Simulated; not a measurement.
ZnBr2 in the 3R-MoS2-type structure, relaxed with r2SCAN+rVV10 in a plane-wave code. It is trigonal, R3m (No. 160); conventional cell a = 3.628 Å, c = 19.642 Å, 24.88 Å³ an atom. Zn is surrounded by 6 Br at 2.66 Å; Br is surrounded by 3 Zn at 2.66 Å.

The axes x, y and z are those of this cell:
```
Zn Br
1.0
     1.81405    1.04734    6.54745
    -1.81405    1.04734    6.54745
     0.00000   -2.09468    6.54745
Zn Br
1 2
Direct
  0.00000 0.00000 0.00000
  0.41644 0.41644 0.41644
  0.25023 0.25023 0.25023
```

Unstrained: With PBE the valence top lies at T and the conduction bottom at Γ, 2.307 eV higher; the smallest vertical gap, at Γ, is 2.404 eV. r2SCAN gives an indirect gap of 2.898 eV, from T to Γ; the least direct gap is 2.996 eV at Γ. With HSE06 the valence top lies at T and the conduction bottom at Γ, 3.470 eV higher; the smallest vertical gap, at Γ, is 3.574 eV. Meshes: PBE 8×8×8, r2SCAN 8×8×8, HSE06 6×6×6. Strains are changes of length per length. After each strain the atoms were relaxed again with r2SCAN+rVV10 within the symmetry that the strain leaves, so tilts or polar shifts that break it weren't tested; points keep the names that they have in the unstrained zone. All values are calculated for a non-magnetic cell, which may be hypothetical.

(1) Apply biaxial -3.67 % in x and y, z held. How far does the gap move, against the unstrained cell?

Answers

(1) PBE: the gap goes from 2.307 to 2.386 eV (+0.079 eV); the edges move from T → Γ to T → L. r2SCAN: the gap goes from 2.898 to 2.858 eV (-0.040 eV); the edges move from T → Γ to T → L.

The runs are scalar-relativistic, without spin-orbit coupling.

Wall time of the runs with 3 atoms in the input: PBE single point (2 runs), 4.4 to 8.7 s each on 2 to 4 threads; r2SCAN single point (2 runs), 11 to 16 s each on 2 to 4 threads; HSE06 single point, 6.6 min on 2 threads. The processor wasn't recorded. This isn't a like-for-like benchmark. The program was a development build.
